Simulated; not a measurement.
A trial structure of GeIrPt6 was built thus: random cell by space group and Wyckoff sites (Fm-3m, No. 225). Lengths were set from tabulated atomic sizes, so they are only a guess.

```yaml
crystal:
  lattice:
    - [0.00000, 4.22572, 4.22572]
    - [4.22572, 0.00000, 4.22572]
    - [4.22572, 4.22572, 0.00000]
  atoms:
    - { symbol: Ge, position: [0.00000, 0.00000, 0.00000] }
    - { symbol: Ir, position: [0.50000, 0.50000, 0.50000] }
    - { symbol: Pt, position: [0.50000, 0.00000, 0.00000] }
    - { symbol: Pt, position: [0.00000, 0.50000, 0.50000] }
    - { symbol: Pt, position: [0.00000, 0.50000, 0.00000] }
    - { symbol: Pt, position: [0.50000, 0.00000, 0.50000] }
    - { symbol: Pt, position: [0.00000, 0.00000, 0.50000] }
    - { symbol: Pt, position: [0.50000, 0.50000, 0.00000] }
```

Theory: DFT PBE, scalar-relativistic, plane waves, PAW. Cutoff 420 eV, Gaussian smearing, Γ-centred meshes. Cell and atoms relax first on a coarse mesh, the cell is then made exact in the group found at 0.06 to 0.08 Å, and last on a converged mesh; the steps can't lower the symmetry of their start. No spin polarisation.

A guess keeps its type if space group and coordination stay and the shape of the cell changes little (axis ratios within about 15 %, angles within 6°); the volume may change.

Question: Does it keep its structure type, or change into something else?

Answer: It keeps its type: symmetry leaves only the cell edge free. The symmetry stays Fm-3m (No. 225). The volume per atom shrinks by 18.0 %, from 18.9 to 15.5 Å³. The shortest distance goes from 2.99 Å (Ge–Pt, Ir–Pt and Pt–Pt) to 2.80 Å (Ge–Pt, Ir–Pt and Pt–Pt). Counting neighbours within 15 % of an atom's shortest distance, the start has Ge 12, Ir 12, Pt 12 and the end Ge 12, Ir 12, Pt 12.

The last run used an 8×8×8 mesh for its 8-atom cell and Gaussian smearing of 0.10 eV. Spin–orbit coupling, which can matter for Ir and Pt, is left out. Symmetry constrained the relaxation, so the result can be a saddle point.

Wall times with 8 atoms in the input, where recorded: PBE single point, 20 s; PBE cell relaxation (2 runs), 23 to 75 s each. They ran on one thread of Arm Neoverse V1. Launch command: `dft run input.yaml --threads 1 --pin off --max-ram 2560MiB --backend cpu --events-out ev --progress --plain --runs-dir out`. This isn't a like-for-like benchmark. The hosts were shared with other jobs. The program was a development build.
